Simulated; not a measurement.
**Settings compared: AgPb2**

Run with:

```bash
dft run input.yaml --threads 1 --pin off --max-ram 2560MiB --backend cpu --events-out ev --progress --plain --runs-dir out
```

input.yaml:

```yaml
crystal:
  lattice:
    - [-0.00107156, -0.00079698, 5.89600828]
    - [3.61389981, -3.61395631, 2.94783612]
    - [3.61423386, 3.6132188, -2.94914955]
  atoms:
    - { symbol: Ag, position: [0.250702, 0.986713, 0.992678] }
    - { symbol: Ag, position: [0.767548, 0.006227, 0.010259] }
    - { symbol: Pb, position: [0.656037, 0.506875, 0.806573] }
    - { symbol: Pb, position: [0.150914, 0.192843, 0.511538] }
    - { symbol: Pb, position: [0.347451, 0.498471, 0.185555] }
    - { symbol: Pb, position: [0.861263, 0.797838, 0.513218] }
kpoints:
  mp_grid: { grid: [4, 4, 4], shift: [0.0, 0.0, 0.0] }
magnetization:
  spin_polarized: false
scf:
  occupations: { method: fermi_dirac, width: 0.0108 }
hamiltonian:
  pseudopotentials: { kind: paw }
  xc: r2scan
basis:
  ecutwfc: 500
output:
  forces: true
  stress: true
  eigenvalues: true
  write_density: true
  write_potential: true
  elf: true
  volumetric_format: npy
```

Origin of the cell: a known structure type with other elements, at an estimated volume, so it need not be a known compound.

Output of this run (shortened):

```
Pseudopotentials: kind: paw
Pseudopotential: Ag, paw, valence charge 19, recommended cutoff 500 eV (meta_gga), Ag.paw
Pseudopotential: Pb, paw, valence charge 14, recommended cutoff 500 eV (meta_gga), Pb.paw
Functional definition: r2SCAN
  exchange = r2scan_x(k0 = k0, k1 = k1, a1 = a1)
  correlation = r2scan_c
Crystal: 6 atoms, lattice volume = 153.984 Å³
Basis set: ecut = 500 eV, 3903 PW (Γ), exchange–correlation on 180×180×180 points (64 copies of the dense FFT grid, shifted against one another)
Bands: 57, of which v1, the nominal top of the filled ones, is band 47 counted from 1 (46 counted from 0)
Symmetry: 1 space group operations
Space group: P1 (ITA 1), of the structure as read, at distance tolerance 5.4e-5 Å
[… 7 lines left out …]
Initial density: superposition of atomic densities (neutral atoms: chi_scale 0, normalization atom), corrected by the library's trained network
Functional: x = r2scan, c = r2scan; τ floored in thin density (d = 2e-4 eV/Å³)
SCF iter   1: F=—  HF=-62891.054072 eV  Δρ=7.98e-3  dr2=8.32e-2  dr2_τ=5.43e-3  defer=7
SCF iter   2: F=—  HF=-62891.059256 eV  Δρ=3.67e-3  dr2=1.20e-2  dr2_τ=1.23e-3  defer=77
SCF iter   3: F=—  HF=-62891.059886 eV  Δρ=1.17e-3  dr2=2.32e-3  dr2_τ=8.32e-5  defer=77
SCF iter   4: F=—  HF=-62891.060378 eV  Δρ=4.45e-4  dr2=3.25e-4  dr2_τ=8.79e-6  defer=77
SCF iter   5: F=—  HF=-62891.060687 eV  Δρ=1.14e-4  dr2=2.14e-5  dr2_τ=4.40e-7  defer=77
SCF iter   6: F=—  HF=-62891.060671 eV  Δρ=2.57e-5  dr2=1.03e-6  dr2_τ=4.12e-8  defer=77
SCF iter   7: F=-62891.060672 eV  HF=-62891.060672 eV  Δρ=6.14e-6  dr2=7.71e-8  dr2_τ=4.07e-9
SCF 1 converged in 7 iterations: F = -62891.060672 eV  dr2 = 7.71e-8
SCF converged after 7 iterations
Free energy (F): -62891.060672 eV
Harris-Foulkes:  -62891.060672 eV  (|F-HF|=8.54e-9)
Internal energy: -62891.059717 eV  (E = F + TS)
E sigma→0 (E₀):  -62891.060194 eV
Entropy (-TS):   -0.000955 eV (-0.159 meV/atom)
Fermi energy:    12.613873 eV
--- Per-component energies (eV) ---
  E_band       = -798.235421
  E_kinetic    = 2212.100720
  E_local      = -9985.567160  (includes V_loc(G=0)·N_el)
  E_nonlocal   = 1564.110396
  E_hartree    = 4334.671454
  E_xc         = -1188.663296
  E_vxc        = -1105.810317  (∫ρ·V_xc dr)
  E_paw        = -49582.567572  (= ΣΔE_a)
  E_vpaw       = -2233.338715  (= ΣTr[D̂ρ^β])
  E_aug_tail   = 0.000197  (compensation charges beyond the density's cutoff)
  E_vtau       = 80.918925  (kinetic-family band-sum trace: ∫τ·v_τ [+ j·A + Jᵃ·Aᵃ] dr)
  E_ewald      = -10247.987844
  E_core_change = 2.843388  (= ΣΔE_core)
  E_smearing   = -0.000955  (= −TS)
  Σ components = -62891.060672   (vs F -62891.060672, Δ=0.00e0)
--- Forces (eV/Å), atoms counted from 1 ---
  atom   1  Ag     0.305532     0.061877     0.244289
  atom   2  Ag    -0.061170    -0.026761    -0.314300
  atom   3  Pb     0.154441     0.249523     0.072611
  atom   4  Pb    -0.389208     0.334550     0.151751
  atom   5  Pb    -0.213550    -0.043537    -0.068157
  atom   6  Pb     0.203981    -0.575644    -0.086180
  max |Σ_I F_I| component: 2.52e-5 eV/Å
--- Stress (GPa, compression-positive) ---
        1.543003      -0.309711       0.079902
       -0.309711       1.369051      -0.047595
        0.079902      -0.047596       0.269788
  P = ⅓ Tr σ = 1.0606 GPa (10.606 kbar)
```

The same input was run again with these changes:

1. `scf.eigensolver.kind` default → davidson; `basis.precision` default → f64
2. `scf.algorithm` default → density_mixing
3. `accuracy` default → medium
4. `scf.occupations.width` 0.0108 → default; `scf.occupations.method` fermi_dirac → tetrahedron_uncorrected; `hamiltonian.xc` r2scan → pbesol

```csv
run,end,SCF iterations,P (GPa),max force component (eV/Å),moment (μB),ΔE(σ→0) (meV/atom)
base,converged,7,1.06,0.576,–,0
1,converged,7,1.06,0.576,–,0.00
2,converged,7,1.06,0.576,–,0.00
3,converged,7,1.06,0.576,–,0.00
4,converged,7,-0.78,0.510,–,–
```

Energies are compared only where functional, datasets, charge and starting cell are the same.

Caveats of the base run: no spin-orbit coupling, though heavy elements are present; the k mesh is coarse if the cell is a metal.

The base run took 73 s on 1 thread of Intel(R) Xeon(R) Platinum 8259CL CPU @ 2.50GHz (Skylake/Cascade Lake), on a shared host, peak memory 0.9 GiB, from the program's own first density.
